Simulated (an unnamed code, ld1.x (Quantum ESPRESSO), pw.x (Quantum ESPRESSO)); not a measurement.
W: does the TM potential hold in the solid?

```json
{
  "Element": "W (Z = 74)",
  "Generator": "ld1.x (Quantum ESPRESSO) 7.5",
  "Type": "norm-conserving Troullier–Martins (Kleinman–Bylander form)",
  "Functional": "PBEsol",
  "Relativity": "scalar-relativistic",
  "Frozen core": "[Xe] 4f14",
  "Valence charge": "6",
  "Reference configuration": "5d4 6s2 6p0",
  "Partial waves": "6p (bound, empty): rc 3.15 bohr; 5d (bound): rc 1.90 bohr; 6s (bound): rc 2.80 bohr",
  "Local potential": "the s channel",
  "Core correction": "none"
}
```

Atomic tests: cutoffs needed: 30 Ry and 35 Ry (the cutoffs (Ry, on a coarse ladder) from which the occupation-weighted sum of valence levels, in a spherical-Bessel basis at the reference potential, stays within 10 and 1 mRy of its value at 400 Ry); ghost test: no extra level below or beside the all-electron valence levels (p, d, s, f tested) (spherical-Bessel basis up to 400 Ry, 20 bohr box); largest excitation error: -55 meV (all-electron minus pseudo) for 5d3 6s0 6p0, out of 7 test configurations.

Crystal test: bcc W in pw.x 7.5, no spin, 15³ k-points, Fermi–Dirac smearing 0.01 Ry, cutoffs 45/180 Ry. The reference is all-electron LAPW (unnamed code) with the same functional, mesh and smearing; V0 and B0 come from Birch–Murnaghan fits to the pressures at five volumes. Errors are pseudo minus all-electron; Δ is the rms difference of the E(V) curves that follow from these fits, minima aligned, over ±6 % about the mean V0. Mesh and smearing are coarse, so the numbers serve the comparison and aren't converged zero-temperature values; the lattice is a test structure that the element need not adopt.

| V (Å³/atom) | P all-electron (GPa) | P pseudo (GPa) |
| --- | --- | --- |
| 14.903 | 18.56 | 30.50 |
| 15.295 | 8.81 | 20.02 |
| 15.687 | 0.22 | 10.77 |
| 16.079 | -7.35 | 2.59 |
| 16.471 | -14.00 | -4.63 |

All-electron: a0 = 3.155 Å (V0 = 15.70 Å³/atom), B0 = 321.1 GPa.

Pseudopotential: mean pressure error (GPa): +10.60; a0 (Å): 3.189; a0 error (%): +1.09; B0 error (%): -5.2; Δ (meV/atom): 35.3. The largest radius (3.15 bohr) exceeds half the bond length (2.58 bohr), so the spheres overlap, which is one possible source of error among others. This is a poor potential for the solid.

Task: At the middle volume, how do free energy and pressure move when the wave cutoff is lowered (ecutrho kept at four times it)?

Result:

```csv
cutoff (Ry),shift of F (meV/atom),shift of P (GPa)
20,+1713.2,-61.92
27,+197.8,-12.26
36,+3.1,-0.42
```

The run at the middle volume (120 k-points, 7 iterations) took about 5.8 s on one core of a shared host (Neoverse-V2, 32 threads, 247 GiB, load 16).
